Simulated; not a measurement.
Band table of TaRu

```xyz
2
Lattice="3.1735 0.0000 0.0000 0.0000 3.1735 0.0000 0.0000 0.0000 3.1735" Properties=species:S:1:pos:R:3 pbc="T T T"
Ta    1.5867    1.5867    1.5867
Ru    0.0000    0.0000    0.0000
```

The cell comes from a relaxation on PAW files under the same functional, begun from a database entry that needn't be the ground state.

Level of theory: DFT with PBE, scalar-relativistic, in the program; a Γ-centred 13×13×13 k mesh, Fermi–Dirac smearing of 0.05 eV, no spin polarisation. LAPW: all electrons, basis error target 0.5 meV/atom.

Spin–orbit coupling is left out, which matters for the heavy atoms.

Path points, in fractions of the reciprocal vectors: Γ (0.000, 0.000, 0.000), X (0.000, 0.500, 0.000), M (0.500, 0.500, 0.000), R (0.500, 0.500, 0.500). The distance column jumps between branches of the path. Levels in eV from the Fermi level; bands 25 to 43, counted from the lowest band of the run. The gap is zero, the pressure 0.10 GPa.

```
# k(1/Å) point b25 b26 b27 b28 b29 b30 b31 b32 b33 b34 b35 b36 b37 b38 b39 b40 b41 b42 b43
0.000 Γ -20.47 -20.47 -20.47 -20.46 -20.46 -20.46 -20.46 -8.87 -5.93 -5.93 -2.40 -2.40 -2.40 0.98 0.98 4.04 4.04 4.04 7.97
0.141 - -20.47 -20.47 -20.47 -20.47 -20.46 -20.46 -20.46 -8.75 -5.87 -5.84 -2.41 -2.41 -2.36 0.85 1.03 3.65 3.65 3.96 7.60
0.283 - -20.47 -20.47 -20.47 -20.47 -20.46 -20.46 -20.46 -8.42 -5.70 -5.59 -2.44 -2.44 -2.25 0.47 1.16 2.82 2.82 3.74 6.71
0.424 - -20.47 -20.47 -20.47 -20.47 -20.46 -20.46 -20.46 -7.89 -5.42 -5.24 -2.46 -2.46 -2.08 -0.08 1.31 1.93 1.93 3.41 5.67
0.566 - -20.48 -20.48 -20.47 -20.47 -20.46 -20.46 -20.46 -7.21 -5.05 -4.86 -2.47 -2.47 -1.87 -0.75 1.14 1.14 1.37 3.02 4.81
0.707 - -20.48 -20.48 -20.47 -20.47 -20.47 -20.46 -20.46 -6.45 -4.60 -4.60 -2.45 -2.45 -1.66 -1.45 0.52 0.52 1.22 2.65 4.38
0.849 - -20.48 -20.48 -20.47 -20.47 -20.47 -20.46 -20.46 -5.71 -4.58 -4.14 -2.42 -2.42 -2.08 -1.49 0.10 0.10 0.93 2.38 4.34
0.990 X -20.49 -20.48 -20.47 -20.47 -20.47 -20.46 -20.46 -5.27 -4.73 -3.89 -2.40 -2.40 -2.39 -1.42 -0.04 -0.04 0.79 2.28 4.38
1.131 - -20.48 -20.48 -20.47 -20.47 -20.47 -20.46 -20.46 -5.28 -4.74 -3.88 -2.78 -2.52 -1.79 -1.79 -0.08 0.39 0.94 2.41 4.40
1.273 - -20.48 -20.48 -20.47 -20.47 -20.47 -20.46 -20.46 -5.36 -4.85 -3.71 -2.81 -2.81 -2.41 -1.09 -0.13 1.21 1.24 2.76 4.45
1.414 - -20.48 -20.47 -20.47 -20.47 -20.46 -20.46 -20.46 -5.56 -5.13 -3.25 -3.19 -2.99 -2.40 -0.35 -0.13 1.52 2.08 3.20 4.51
1.556 - -20.48 -20.48 -20.47 -20.47 -20.46 -20.46 -20.46 -5.83 -5.44 -3.55 -3.46 -2.58 -1.64 -0.11 0.38 1.62 2.92 3.64 4.52
1.697 - -20.48 -20.48 -20.47 -20.47 -20.46 -20.46 -20.46 -6.06 -5.72 -3.84 -3.81 -1.76 -0.73 -0.07 1.01 1.44 3.64 4.00 4.42
1.838 - -20.48 -20.48 -20.47 -20.47 -20.46 -20.46 -20.46 -6.21 -5.90 -4.03 -4.02 -0.90 -0.02 0.12 0.97 1.45 4.13 4.21 4.23
1.980 M -20.48 -20.48 -20.47 -20.47 -20.46 -20.46 -20.46 -6.26 -5.96 -4.10 -4.10 -0.38 0.08 0.50 0.50 1.60 4.08 4.31 4.31
2.180 - -20.48 -20.48 -20.47 -20.47 -20.47 -20.46 -20.46 -6.18 -5.83 -4.02 -3.90 -1.19 -0.56 0.44 0.94 1.34 3.85 4.29 4.38
2.380 - -20.48 -20.48 -20.47 -20.47 -20.47 -20.46 -20.46 -6.09 -5.44 -3.81 -3.33 -2.39 -1.72 0.05 0.86 1.18 2.77 4.22 5.21
2.580 - -20.48 -20.48 -20.47 -20.47 -20.47 -20.46 -20.46 -6.36 -5.06 -3.55 -3.49 -2.54 -2.52 -0.20 0.53 1.16 1.66 4.14 6.21
2.780 - -20.47 -20.47 -20.47 -20.47 -20.47 -20.46 -20.46 -7.13 -5.10 -4.54 -3.12 -2.68 -1.86 0.27 0.52 1.07 1.14 4.07 7.08
2.980 - -20.47 -20.47 -20.47 -20.47 -20.47 -20.46 -20.46 -8.01 -5.47 -5.30 -2.76 -2.53 -1.92 0.51 1.01 1.75 1.85 4.04 7.64
3.180 - -20.47 -20.47 -20.47 -20.47 -20.47 -20.46 -20.46 -8.64 -5.80 -5.77 -2.50 -2.43 -2.25 0.82 0.99 3.21 3.27 4.04 7.90
3.380 Γ -20.47 -20.47 -20.47 -20.46 -20.46 -20.46 -20.46 -8.87 -5.93 -5.93 -2.40 -2.40 -2.40 0.98 0.98 4.04 4.04 4.04 7.97
3.625 - -20.47 -20.47 -20.47 -20.47 -20.47 -20.47 -20.46 -8.53 -5.71 -5.71 -2.51 -2.51 -2.15 0.88 0.88 2.57 3.64 3.64 8.41
3.870 - -20.47 -20.47 -20.47 -20.47 -20.47 -20.47 -20.46 -7.61 -5.12 -5.12 -2.86 -2.86 -1.88 0.78 0.78 0.81 2.83 2.83 9.18
4.115 - -20.47 -20.47 -20.47 -20.47 -20.47 -20.47 -20.47 -6.33 -4.31 -4.31 -3.35 -3.35 -3.00 0.91 0.91 1.50 2.07 2.07 9.15
4.360 - -20.47 -20.47 -20.47 -20.47 -20.46 -20.46 -20.46 -5.00 -4.07 -3.75 -3.75 -3.54 -3.54 0.82 0.82 2.03 2.03 3.47 8.99
4.605 - -20.47 -20.47 -20.47 -20.47 -20.46 -20.46 -20.46 -4.68 -3.93 -3.93 -3.53 -3.07 -3.07 0.29 0.29 2.88 2.88 5.57 8.77
4.850 - -20.47 -20.47 -20.47 -20.47 -20.46 -20.46 -20.46 -4.27 -3.87 -3.87 -2.95 -2.95 -2.93 -0.14 -0.14 3.83 3.83 7.12 7.70
5.095 R -20.48 -20.48 -20.48 -20.47 -20.46 -20.46 -20.46 -3.79 -3.79 -3.79 -2.98 -2.98 -2.98 -0.30 -0.30 4.26 4.26 7.01 7.71
5.295 - -20.48 -20.47 -20.47 -20.47 -20.46 -20.46 -20.46 -4.11 -3.97 -3.80 -3.11 -2.95 -2.70 -0.25 -0.15 3.84 4.10 7.44 7.44
5.495 - -20.48 -20.47 -20.47 -20.47 -20.46 -20.46 -20.46 -4.59 -4.30 -3.82 -3.39 -2.97 -2.37 -0.13 0.16 2.89 3.76 7.00 7.50
5.695 - -20.48 -20.47 -20.47 -20.47 -20.47 -20.46 -20.46 -4.96 -4.54 -3.81 -3.65 -3.04 -2.26 0.04 0.38 1.74 3.49 6.00 6.34
5.895 - -20.48 -20.47 -20.47 -20.47 -20.47 -20.46 -20.46 -5.17 -4.65 -3.82 -3.71 -3.02 -2.33 0.21 0.41 0.56 3.33 4.37 5.43
6.095 - -20.48 -20.47 -20.47 -20.47 -20.47 -20.46 -20.46 -5.25 -4.68 -3.89 -3.46 -2.70 -2.42 -0.57 0.25 0.34 2.72 3.04 4.71
6.295 - -20.48 -20.48 -20.47 -20.47 -20.47 -20.46 -20.46 -5.27 -4.72 -3.90 -3.03 -2.42 -2.02 -1.57 0.05 0.33 1.28 2.53 4.43
6.495 X -20.49 -20.48 -20.47 -20.47 -20.47 -20.46 -20.46 -5.27 -4.73 -3.89 -2.40 -2.40 -2.39 -1.42 -0.04 -0.04 0.79 2.28 4.38
7.895 R -20.48 -20.48 -20.48 -20.47 -20.46 -20.46 -20.46 -3.79 -3.79 -3.79 -2.98 -2.98 -2.98 -0.30 -0.30 4.26 4.26 7.01 7.71
8.036 - -20.48 -20.48 -20.47 -20.47 -20.46 -20.46 -20.46 -3.92 -3.87 -3.87 -3.22 -2.79 -2.79 -0.30 -0.20 3.98 4.25 7.23 7.61
8.177 - -20.48 -20.48 -20.47 -20.47 -20.46 -20.46 -20.46 -4.29 -4.00 -4.00 -3.79 -2.34 -2.34 -0.32 -0.04 3.38 4.22 7.66 7.84
8.319 - -20.48 -20.48 -20.47 -20.47 -20.46 -20.46 -20.46 -4.81 -4.46 -4.08 -4.08 -1.75 -1.75 -0.33 0.07 2.75 4.19 7.33 7.33
8.460 - -20.48 -20.48 -20.47 -20.46 -20.46 -20.46 -20.46 -5.36 -5.07 -4.11 -4.11 -1.08 -1.08 -0.35 0.11 2.24 4.15 6.33 6.33
8.602 - -20.48 -20.48 -20.47 -20.46 -20.46 -20.46 -20.46 -5.84 -5.55 -4.11 -4.11 -0.37 -0.37 -0.37 0.10 1.88 4.11 5.39 5.39
8.743 - -20.48 -20.48 -20.47 -20.46 -20.46 -20.46 -20.46 -6.15 -5.86 -4.10 -4.10 -0.38 0.08 0.24 0.24 1.67 4.09 4.63 4.63
8.885 M -20.48 -20.48 -20.47 -20.47 -20.46 -20.46 -20.46 -6.26 -5.96 -4.10 -4.10 -0.38 0.08 0.50 0.50 1.60 4.08 4.31 4.31
```

The run behind this (2 atoms in its input) took 77 s of wall time on one thread of Arm Neoverse V1, with a peak memory of 0.58 GiB. The command was `dft run input.yaml --threads 1 --pin off --max-ram 2048MiB --backend cpu --events-out ev --progress --plain --runs-dir out`. The host was shared, so the time is rough. The program was a development build.
